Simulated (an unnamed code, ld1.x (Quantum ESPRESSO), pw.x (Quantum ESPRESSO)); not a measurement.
# Pd (Z = 46): does the TM potential hold in the solid?

```
Element                 : Pd (Z = 46)
Generator               : ld1.x (Quantum ESPRESSO) 7.5
Type                    : norm-conserving Troullier–Martins (Kleinman–Bylander form)
Functional              : PBE
Relativity              : scalar-relativistic
Frozen core             : [Kr]
Valence charge          : 10
Reference configuration : 4d9.5 5s0 5p0 (charge +0.5)
Partial waves           : 5p (bound, empty): rc 3.95 bohr; 4d (bound): rc 1.70 bohr; 5s (bound, empty): rc 2.25 bohr
Local potential         : the s channel
Core correction         : none
```

Atomic tests: cutoffs needed: 60 Ry and 90 Ry (the cutoffs (Ry, on a coarse ladder) from which the occupation-weighted sum of valence levels, in a spherical-Bessel basis at the reference potential, stays within 10 and 1 mRy of its value at 400 Ry); ghost test: no extra level below or beside the all-electron valence levels (p, d, s, f tested) (spherical-Bessel basis up to 400 Ry, 20 bohr box); largest excitation error: -1864 meV (all-electron minus pseudo) for 4d6 5s0 5p0, out of 7 test configurations.

Crystal test: bcc Pd in pw.x 7.5, no spin, 15³ k-points, Fermi–Dirac smearing 0.01 Ry, cutoffs 110/440 Ry. The reference is all-electron LAPW (unnamed code) with the same functional, mesh and smearing; V0 and B0 come from Birch–Murnaghan fits to the pressures at five volumes. Errors are pseudo minus all-electron; Δ is the rms difference of the E(V) curves that follow from these fits, minima aligned, over ±6 % about the mean V0. Mesh and smearing are coarse, so the numbers serve the comparison and aren't converged zero-temperature values; the lattice is a test structure that the element need not adopt.

```tsv
V (Å³/atom)	P all-electron (GPa)	P pseudo (GPa)
14.737	9.15	15.26
15.125	4.05	9.28
15.513	-0.29	4.20
15.901	-3.96	-0.12
16.289	-7.08	-3.78
```

All-electron: a0 = 3.140 Å (V0 = 15.49 Å³/atom), B0 = 161.1 GPa.

Pseudopotential: mean pressure error (GPa): +4.59; a0 (Å): 3.167; a0 error (%): +0.86; B0 error (%): +1.5; Δ (meV/atom): 14.6. The largest radius (3.95 bohr) exceeds half the bond length (2.57 bohr), so the spheres overlap, which is one possible source of error among others. This is a poor potential for the solid.

At the middle volume, how do free energy and pressure move when the wave cutoff is lowered (ecutrho kept at four times it)?

```tsv
cutoff (Ry)	shift of F (meV/atom)	shift of P (GPa)
50	+724.9	-50.67
66	+21.4	-1.34
88	+9.5	-0.18
```

The run at the middle volume (120 k-points, 9 iterations) took about 36 s on one core of a shared host (Neoverse-V1, 32 threads, 247 GiB, load 17).
